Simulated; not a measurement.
Method: DFT PBE, scalar-relativistic, plane waves, PAW, and for the lanthanide a 4f-in-core norm-conserving potential. All cells share a 630 eV cutoff and Γ-centred k meshes spaced about 0.3 Å⁻¹ or finer (0.25 for metals, 2π included). No spin polarisation.

These are static total energies at zero pressure.

Two forms of Dy₃C were relaxed alike.

1.

```yaml
crystal:
  lattice:
    - [6.27842, 0.00000, 0.00000]
    - [-3.13921, 5.43727, 0.00000]
    - [0.00000, 0.00000, 6.15257]
  atoms:
    - { symbol: Dy, position: [0.29969, 0.00000, 0.75000] }
    - { symbol: Dy, position: [0.00000, 0.29969, 0.75000] }
    - { symbol: Dy, position: [0.70031, 0.70031, 0.75000] }
    - { symbol: Dy, position: [0.70031, 0.00000, 0.25000] }
    - { symbol: Dy, position: [0.00000, 0.70031, 0.25000] }
    - { symbol: Dy, position: [0.29969, 0.29969, 0.25000] }
    - { symbol: C, position: [0.00000, 0.00000, 0.00000] }
    - { symbol: C, position: [0.00000, 0.00000, 0.50000] }
```

2.

```yaml
crystal:
  lattice:
    - [1.77137, -3.12119, 0.00000]
    - [1.77137, 3.12119, 0.00000]
    - [0.00000, 0.00000, 9.35320]
  atoms:
    - { symbol: Dy, position: [0.00000, 0.00000, 0.00000] }
    - { symbol: Dy, position: [0.00000, 0.50000, 0.65659] }
    - { symbol: Dy, position: [0.50000, 0.00000, 0.34341] }
    - { symbol: C, position: [0.50000, 0.50000, 0.50000] }
```

**Question.** Which is lower in energy, and by how much?

**Answer.** Cell 1 is lower, by 157 meV/atom. Cell 1 has space group P6_3/mcm (No. 193), 26.3 Å³/atom and no gap on its mesh; cell 2 has space group C222 (No. 21), 25.9 Å³/atom and no gap. Counting Dy atoms around C (those within 1.25 times the shortest such distance or 1.15 times the sum of covalent radii, 1.27 where that leaves under three), cell 1 has C 6 and cell 2 has C 4. In cell 1, Dy is surrounded by 2 C at 2.43 Å, 2 Dy at 3.26 Å, 4 Dy at 3.61 Å and 6 Dy at 3.82–3.97 Å; C has 6 Dy at 2.43 Å and 2 C at 3.08 Å. In cell 2, Dy on a site of symmetry 222 is surrounded by 10 Dy at 3.54–3.68 Å; Dy on a site of symmetry 2 has 2 C at 2.32 Å, 2 C at 3.41 Å and 10 Dy at 3.42–3.68 Å; around C lie 4 Dy at 2.32 Å. Both come from trial cells of a structure search, whose lowest cell (I4/mmm, 24.0 Å³/atom) lies 25 meV/atom below the lower of the two.

In C222 an odd number of valence electrons (the lanthanide is held trivalent, its 4f shell in the core) allows no gap without spin; another valence of the lanthanide, a larger cell or a magnetic state could open one. Cells relaxed within their symmetry can be saddle points. Some candidate types were left out of the draw beforehand, so a known form may be missing.

The lanthanide is trivalent by construction, without f bands, f moments or other valences.

Cost: 3 of the runs behind this (PBE cell relaxation; inputs of 4 to 8 atoms) took 5.1 to 8.7 min of wall time each, on one thread of Arm Neoverse V1. Launch command: `dft run input.yaml --threads 1 --pin off --max-ram 2816MiB --backend cpu --events-out ev --progress --plain --runs-dir out`. The hosts were shared with other jobs. The program was a development build.
